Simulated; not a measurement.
The calculation used an electronic-structure code, DFT PBE, scalar-relativistic, plane waves, PAW. All cells share a 420 eV cutoff and Γ-centred k meshes spaced at most about 0.3 Å⁻¹ (about 0.25 or finer for metals, 2π included). No spin polarisation.

All energies are static (0 K, no zero-point motion).

Task: Which of these relaxed structures of GaP₂ is the lowest in energy?
A. Space group I4/mcm (No. 140), tetragonal, a = 5.357 Å, c = 6.966 Å. Ga has 8 P at 2.69 Å; around P lie 1 P at 2.22 Å, 4 Ga at 2.69 Å and 4 P at 2.90 Å.
B. Space group P4/mmm (No. 123), tetragonal, a = 2.556 Å, c = 7.762 Å. Ga is surrounded by 4 Ga at 2.56 Å and 2 P at 2.74 Å; around P lie 1 P at 2.28 Å, 4 P at 2.56 Å and 1 Ga at 2.74 Å.
C. Space group P6_3/mmc (No. 194), hexagonal, a = 3.434 Å, c = 9.850 Å. Ga has 6 P at 2.68 Å; P is surrounded by 3 P at 2.38 Å and 3 Ga at 2.68 Å.
D. Space group P4/mmm (No. 123), tetragonal, a = 3.379 Å, c = 4.910 Å. Around Ga lie 8 P at 2.78 Å and 4 Ga at 3.38 Å; P has 1 P at 2.08 Å and 4 Ga at 2.78 Å.

Result: C. The next of these, B, lies 68 meV/atom higher. Counting P atoms around Ga (those within 1.25 times the shortest such distance or 1.15 times the sum of covalent radii, 1.27 where that leaves under three; the shortest distance is added where it exceeds 1.18 times the sum of covalent radii): C has Ga 6; B has Ga 2 from 2.7 Å; A has Ga 8; D has Ga 8 from 2.8 Å. C holds P–P nets (shortest 2.38 Å); B holds P–P pairs (shortest 2.28 Å); A holds P–P pairs (shortest 2.22 Å); D holds P–P pairs (shortest 2.08 Å). All come from invented guesses. The lowest form computed isn't among them: it has the marcasite type, space group Pnnm (No. 58), 18.4 Å³/atom and lies 124 meV/atom below the best shown. Even the lowest of the cells shown lies +0.08 eV/atom against the elements.

In P4/mmm at 16.9 Å³/atom, P4/mmm at 18.7 Å³/atom an odd number of electrons in the primitive cell allows no gap without spin; a larger cell or a magnetic state could open one. Cells relaxed within their symmetry can be saddle points. Some types were kept out of the candidates beforehand, so the set may lack a known form.
